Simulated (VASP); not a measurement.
# CaO: forms and broadenings of the independent-particle spectrum

CaO, P6_3/mmc (no. 194), 4 atoms in the cell. PBE, independent-particle dielectric function; PAW potentials Ca_sv, O (PBE set).

## Input

INCAR.step1:
```
PREC = Accurate ; ENCUT = 460
ISMEAR = 0 ; SIGMA = 0.02
EDIFF = 1E-8 ; LASPH = True
KPAR = 4 ; LWAVE = False
LCHARG = False ; LEPSILON = True
```

INCAR.step2, as INCAR.step1 but for:
```
- LWAVE = False
- LEPSILON = True
+ LWAVE = True
+ NBANDS = 64
```

INCAR.step3:
```
PREC = Accurate ; ENCUT = 460
ISMEAR = 0 ; SIGMA = 0.02
EDIFF = 1E-7 ; LASPH = True
KPAR = 4 ; LWAVE = False
LCHARG = False ; LOPTICS = True
NBANDS = 64 ; NEDOS = 2000
CSHIFT = 0.1 ; ALGO = None
NELM = 1 ; ISTART = 1
```

INCAR.step4, as INCAR.step3 but for:
```
+ LNABLA = True
```

INCAR.step5, as INCAR.step4 but for:
```
- LNABLA = True
+ LPEAD = True
+ IPEAD = 3
```

INCAR.step6, as INCAR.step5 but for:
```
- IPEAD = 3
+ IPEAD = 1
```

INCAR.step7 changes the same tag again: IPEAD = 4.

INCAR.step8, as INCAR.step7 but for:
```
- CSHIFT = 0.1
- LPEAD = True
- IPEAD = 4
+ CSHIFT = 0.3
```

INCAR.step9, as INCAR.step8 but for:
```
- CSHIFT = 0.3
+ CSHIFT = 0.05
```

INCAR.step10 changes the same tag again: CSHIFT = 0.03.

INCAR.step11, as INCAR.step10 but for:
```
- ISMEAR = 0
- CSHIFT = 0.03
+ ISMEAR = -5
+ CSHIFT = 0.1
```

INCAR.step12, as INCAR.step11 but for:
```
- ISMEAR = -5
- SIGMA = 0.02
+ ISMEAR = 0
+ SIGMA = 0.2
```

INCAR.step13, as INCAR.step12 but for:
```
- SIGMA = 0.2
+ SIGMA = 0.02
+ OMEGAMAX = 12
```

INCAR.step14, as INCAR.step13 but for:
```
- OMEGAMAX = 12
+ OMEGAMAX = 60
```

KPOINTS:
```
k-points
0
Gamma
  8 8 6
```

POSCAR:
```
CaO
1.0
    3.9919758245      0.0000000000      0.0000000000
   -1.9959879122      3.4571524753      0.0000000000
    0.0000000000      0.0000000000      4.7848400100
Ca O
2 2
Direct
    0.6666666667      0.3333333333      0.2500000000
    0.3333333333      0.6666666667      0.7500000000
    0.6666666667      0.3333333333      0.7500000000
    0.3333333333      0.6666666667      0.2500000000
```

Commands (each step's output is kept before the next begins):
```
cat potpaw_PBE.64/Ca_sv/POTCAR potpaw_PBE.64/O/POTCAR > POTCAR
cp INCAR.step1 INCAR
mpirun -np 4 vasp_std > vasp.out
rm WAVECAR CHG
cp INCAR.step2 INCAR
mpirun -np 4 vasp_std > vasp.out
cp INCAR.step3 INCAR
mpirun -np 4 vasp_std > vasp.out
cp INCAR.step4 INCAR
mpirun -np 4 vasp_std > vasp.out
cp INCAR.step5 INCAR
mpirun -np 4 vasp_std > vasp.out
cp INCAR.step6 INCAR
mpirun -np 4 vasp_std > vasp.out
cp INCAR.step7 INCAR
mpirun -np 4 vasp_std > vasp.out
cp INCAR.step8 INCAR
mpirun -np 4 vasp_std > vasp.out
cp INCAR.step9 INCAR
mpirun -np 4 vasp_std > vasp.out
cp INCAR.step10 INCAR
mpirun -np 4 vasp_std > vasp.out
cp INCAR.step11 INCAR
mpirun -np 4 vasp_std > vasp.out
cp INCAR.step12 INCAR
mpirun -np 4 vasp_std > vasp.out
cp INCAR.step13 INCAR
mpirun -np 4 vasp_std > vasp.out
cp INCAR.step14 INCAR
mpirun -np 4 vasp_std > vasp.out
```

## Result

- Direct gap on the mesh (eV): 3.16
- Gap on the mesh (eV): 3.16
- Bands: 64

One ground state, settings moved in the last step alone:

| Settings | ε at zero frequency | Mean energy of the absorption, weighted by Im ε (eV) | Time (s) |
|---|---|---|---|
| longitudinal form, CSHIFT 0.1 | 3.50 | 9.45 | 4 |
| transversal form (LNABLA) | 3.33 | 9.46 | 4 |
| finite differences (LPEAD), order 3 | 3.50 | 9.45 | 12 |
| finite differences (LPEAD), order 1 | 3.43 | 9.52 | 6 |
| finite differences (LPEAD), order 4 | 3.50 | 9.45 | 14 |
| CSHIFT 0.3 | 3.50 | 9.50 | 4 |
| tetrahedron method | 3.49 | 9.48 | 5 |
| SIGMA 0.2 | 3.51 | 9.45 | 5 |
| OMEGAMAX 12, which cuts the spectrum short | 2.91 | – | 4 |
| OMEGAMAX 60 | 3.50 | 9.45 | 4 |

The mean energy covers the spectrum up to 20 eV.

On the same mesh, density-functional perturbation theory with local fields gives ε = 3.34.

Limits: The 8×8×6 mesh is coarse for a spectrum: peaks stand apart that a denser mesh merges; ε and the spectrum are means over the tensor's diagonal, which can differ by direction here.

VASP 6.6.1 took 360 s on 4 cores (Intel Xeon Platinum 8259CL @ 2.50GHz (Skylake/Cascade Lake)), a shared host.
